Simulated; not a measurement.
## BaC2 in the CaC2-type structure

The computed numbers are results of PBEsol, scalar-relativistic (no spin polarisation) in a plane-wave PAW code at 420 eV, Γ-centred 12×12×12 mesh. The datasets are the program's generated set soft_2.

```yaml
crystal:
  lattice:
    - [-2.15630, 2.15630, 3.58520]
    - [2.15630, -2.15630, 3.58520]
    - [2.15630, 2.15630, -3.58520]
  atoms:
    - { symbol: Ba, position: [0.00000, 0.00000, 0.00000] }
    - { symbol: C, position: [0.41202, 0.41202, 0.00000] }
    - { symbol: C, position: [0.58798, 0.58798, 0.00000] }
```

The cell came from substitution into a structure type; whether the compound takes it is for experiment to say.

Task: What is the static dielectric tensor, the lattice's part included?

Result: 
```
12.84  0.00  0.00
 0.00 12.84  0.00
 0.00  0.00 10.33
```

Task: Give the Born effective charges (a third of the trace, site by site).

Result: Ba 2.53; C -1.26 e.

Task: Where do the optical modes lie for q → 0 along (0.00, 0.00, 1.00), with the long-range field?

Result: 152 (×2), 158 (×2), 300, 1852 cm⁻¹.

Task: Where do the optical modes lie for q → 0 along (0.00, 1.00, 0.00), with the long-range field?

Result: 152 (×2), 158, 186, 306, 1852 cm⁻¹.

The principal values of ε∞, 3.43, 3.98, give refractive indices of 1.85, 1.99 below the gap, so the crystal is birefringent.

Semilocal functionals make the gap too small and so ε∞ somewhat too large. For elements this heavy, spin–orbit coupling would shift levels and gaps; it isn't included here.

Cost: the PBEsol phonon run behind this took 1.8 min on 4 threads of Arm Neoverse V1, with a peak memory of 1.9 GiB. Command: `dft run input.yaml --threads 4 --pin off --max-ram 8192MiB --backend cpu --events-out ev --progress --plain --runs-dir out`. The host was shared with other jobs. The program was a development build.
